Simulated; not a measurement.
All numbers below come from DFT PBE, scalar-relativistic, plane waves, PAW. All cells share a 420 eV cutoff and Γ-centred k meshes spaced at most about 0.3 Å⁻¹ (about 0.25 or finer for metals, 2π included). No spin polarisation.

All energies are static (0 K, no zero-point motion).

Two forms of CsSrCd3As3 were relaxed alike.

A.

```
Cs Sr Cd As
1.0
     4.58012    0.00000    0.00000
    -2.29006    3.96650    0.00000
     0.00000    0.00000   27.07312
Cs Sr Cd As
2 2 6 6
Cartesian
  0.0000 0.0000 17.6734
  0.0000 0.0000 9.3997
  0.0000 0.0000 23.4312
  0.0000 0.0000 3.6419
  0.0000 2.6443 20.9722
  2.2901 1.3222 6.1009
  2.2901 1.3222 26.0742
  0.0000 2.6443 0.9989
  2.2901 1.3222 12.5288
  0.0000 2.6443 14.5443
  2.2901 1.3222 21.3315
  0.0000 2.6443 5.7417
  0.0000 2.6443 25.2244
  2.2901 1.3222 1.8487
  0.0000 2.6443 11.7099
  2.2901 1.3222 15.3633
```

B.

```
Cs Sr Cd As
1.0
     4.58099    0.00000    0.00000
    -2.29050    3.96726    0.00000
     0.00000    0.00000   26.70537
Cs Sr Cd As
2 2 6 6
Cartesian
  0.0000 0.0000 7.9600
  0.0000 0.0000 21.3126
  0.0000 0.0000 0.1564
  0.0000 0.0000 13.5091
  0.0000 2.6448 24.5052
  0.0000 2.6448 4.8743
  2.2905 1.3224 2.7698
  2.2905 1.3224 11.1525
  2.2905 1.3224 18.2270
  0.0000 2.6448 16.1225
  2.2905 1.3224 24.4590
  2.2905 1.3224 5.4961
  0.0000 2.6448 1.7635
  0.0000 2.6448 11.1063
  0.0000 2.6448 18.8488
  2.2905 1.3224 15.1162
```

Question: Which is lower in energy, and by how much?

Answer: B is lower, by 37 meV/atom. A has space group P-3m1 (No. 164), 30.7 Å³/atom and no gap on its mesh; B has space group P6_3mc (No. 186), 30.3 Å³/atom and no gap. Counting As atoms around Cd, Cs and Sr (those within 1.25 times the shortest such distance or 1.15 times the sum of covalent radii, 1.27 where that leaves under three; a plus sign parts nearer from farther groups; a slash parts the counts of unlike sites), A has Cs 3, Sr 6, Cd 3/4 and B has Cs 3+3, Sr 3+3, Cd 3/3+1/4. In A, Cs has 3 As at 3.51 Å and 6 Cd at 4.10–4.23 Å; Sr is surrounded by 6 As at 3.20–3.38 Å and 6 Cd at 3.61–3.74 Å; around Cd on its first site lie 3 As at 2.67 Å, 3 Sr at 3.61 Å and 3 Cs at 4.23 Å; As on its first site is surrounded by 3 Cd at 2.67 Å and 3 Sr at 3.38 Å; 4 more sites not described. In B, Cs is surrounded by 3 As at 3.61 Å, 6 Cd at 4.06–4.15 Å and 3 As at 4.11 Å; Sr is surrounded by 3 As at 3.09 Å, 6 Cd at 3.54–3.72 Å and 3 As at 3.57 Å; Cd on its first site has 3 As at 2.65 Å, 3 Sr at 3.54 Å, 1 As at 3.96 Å and 3 Cs at 4.15 Å; around As on its first site lie 3 Cd at 2.65 Å, 3 Sr at 3.57 Å and 3 Cs at 4.11 Å; 4 more sites not described. Both come from invented guesses.

Cells relaxed within their symmetry can be saddle points.
